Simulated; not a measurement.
# FeP, one structure, two calculations

Cell: a COD entry whose atoms were relaxed with PBE, the cell held.

```yaml
crystal:
  lattice:
    - [5.18700, 0.00000, 0.00000]
    - [0.00000, 3.09300, 0.00000]
    - [0.00000, 0.00000, 5.79300]
  atoms:
    - { symbol: Fe, position: [0.00119, 0.75000, 0.20190] }
    - { symbol: Fe, position: [0.99881, 0.25000, 0.79810] }
    - { symbol: Fe, position: [0.49881, 0.25000, 0.70190] }
    - { symbol: Fe, position: [0.50119, 0.75000, 0.29810] }
    - { symbol: P, position: [0.80812, 0.75000, 0.56833] }
    - { symbol: P, position: [0.19188, 0.25000, 0.43167] }
    - { symbol: P, position: [0.69188, 0.25000, 0.06833] }
    - { symbol: P, position: [0.30812, 0.75000, 0.93167] }
```

Atom numbers follow the list; atoms alike are taken as one site, whose name carries the number of the first.

First run. Level of theory: DFT, PBE, plane waves and PAW, scalar-relativistic, collinear spin, 420 eV cutoff, Γ-centred 9×15×8 k-points, Fermi–Dirac smearing 0.05 eV. Start moments as typed (μB): 5 -5 5 -5 0 0 0 0 by atom. The program fits them to the shells of the files, so those used differ somewhat.

```json
{"site": "Fe", "atom": "1", "V_zz (10²¹ V/m²)": "3.77", "η": "0.79", "m (μB)": "0.70"}
{"site": "P", "atom": "5", "V_zz (10²¹ V/m²)": "-4.89", "η": "0.36", "m (μB)": "0.00"}
```

Second run. The same atoms and settings, except that the functional is r2SCAN and the cutoff is 500 eV.

**Question.** Given the first result, estimate the second.

**Answer.** 

```
site  atom   V_zz     η  change of V_zz  m (μB)
  Fe     1   3.74  0.82           -0.03    1.27
   P     5  -4.98  0.26           -0.09    0.00
```

The largest change of V_zz is on P, from -4.89 to -4.98. The whole tensor moves most on Fe, by 1.02 along its most changed direction. In per cent, |V_zz| changes by -1 on Fe, +2 on P (all sites that start above 2). The absolute magnetisation of the cell goes from 3.1 to 5.8 μB. Isomer shifts (Fe against α-Fe, from the density at the nucleus and a line fitted to measured compounds for each functional; the lines scatter by about 0.1 mm/s, so smaller changes between functionals mean little): Fe 0.34 → 0.32 mm/s.

With no gap above 0.1 eV, as in a metal, the gradients converge slowly in k; expect changes of a tenth or more on a denser mesh. With these PAW files V_zz is typically within 2 to 3 % of all-electron values, but misses above 10 % occur on Fe. Semilocal functionals make gaps too small and can close them, so the real compound need not be a metal. The run lost most of its start moments on Fe; a state with other moments may lie lower.
For the first run: At this cell the principal stresses reach 5 GPa in size with PBE, which can matter for small gradients. The magnetic order is the one that the run reached from its start moments, not necessarily the measured one (the real compound may not order at all).
For the second run: At this cell the principal stresses reach 5 GPa in size with r2SCAN, which can matter for small gradients. The program didn't check the stability of this electronic state in full, so a lower one may lie near. The magnetic order is the one that the run reached from its start moments, not necessarily the measured one.

Of two timed runs behind this (inputs of 8 atoms), the shorter took 2.1 min of wall time and the longer 6.3 min, on 4 threads of AMD EPYC 7R43 (Zen 3). Launch command: `dft run input.yaml --threads 4 --pin off --max-ram 10240MiB --backend cpu --events-out ev --progress --plain --runs-dir out`. The hosts were shared with other jobs. The program was a development build.
